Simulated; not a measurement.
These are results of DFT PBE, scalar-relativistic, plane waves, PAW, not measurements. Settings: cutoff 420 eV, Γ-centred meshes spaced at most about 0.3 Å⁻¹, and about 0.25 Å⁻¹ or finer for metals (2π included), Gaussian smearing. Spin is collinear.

These are static total energies at zero pressure.

Two relaxed structures of MoF2:

1. (parallel moments up to 0.4 μB)

```cif
data_structure
_symmetry_space_group_name_H-M 'R3m:H'
_symmetry_Int_Tables_number 160
_cell_length_a 2.7512
_cell_length_b 2.7512
_cell_length_c 19.1455
_cell_angle_alpha 90.000
_cell_angle_beta 90.000
_cell_angle_gamma 120.000
_cell_volume 125.50
loop_
_atom_site_label
_atom_site_type_symbol
_atom_site_symmetry_multiplicity
_atom_site_Wyckoff_symbol
_atom_site_fract_x
_atom_site_fract_y
_atom_site_fract_z
_atom_site_occupancy
Mo1 Mo 3 a 0.00000 0.00000 0.00001 1
F1 F 3 a 0.00000 0.00000 0.25063 1
F2 F 3 a 0.33333 0.66667 0.08273 1
```

2. (parallel moments up to 0.3 μB)

```cif
data_structure
_symmetry_space_group_name_H-M 'P4/mmm'
_symmetry_Int_Tables_number 123
_cell_length_a 4.0936
_cell_length_b 4.0936
_cell_length_c 2.5312
_cell_angle_alpha 90.000
_cell_angle_beta 90.000
_cell_angle_gamma 90.000
_cell_volume 42.42
loop_
_atom_site_label
_atom_site_type_symbol
_atom_site_symmetry_multiplicity
_atom_site_Wyckoff_symbol
_atom_site_fract_x
_atom_site_fract_y
_atom_site_fract_z
_atom_site_occupancy
Mo1 Mo 1 a 0.00000 0.00000 0.00000 1
F1 F 2 f 0.50000 0.00000 0.00000 1
```

Question: Which is lower in energy, and by how much?

Answer: Cell 2 is lower, by 0.31 eV/atom. Cell 1 has the 3R molybdenite type, space group R3m (No. 160), 13.9 Å³/atom and no gap on its mesh; cell 2 has space group P4/mmm (No. 123), 14.1 Å³/atom and no gap. Counting F atoms around Mo (those within 1.25 times the shortest such distance or 1.15 times the sum of covalent radii), cell 1 has Mo 6 and cell 2 has Mo 4. Both come from invented guesses.

No dispersion correction is applied, so the spacing and binding between layers, chains or molecules are poorly described (R3m), and this can change margins and order among such cells. The magnetic state reached may not be the lowest. Cells relaxed within their symmetry can be saddle points. Some types were kept out of the candidates beforehand, so the set may lack a known form.
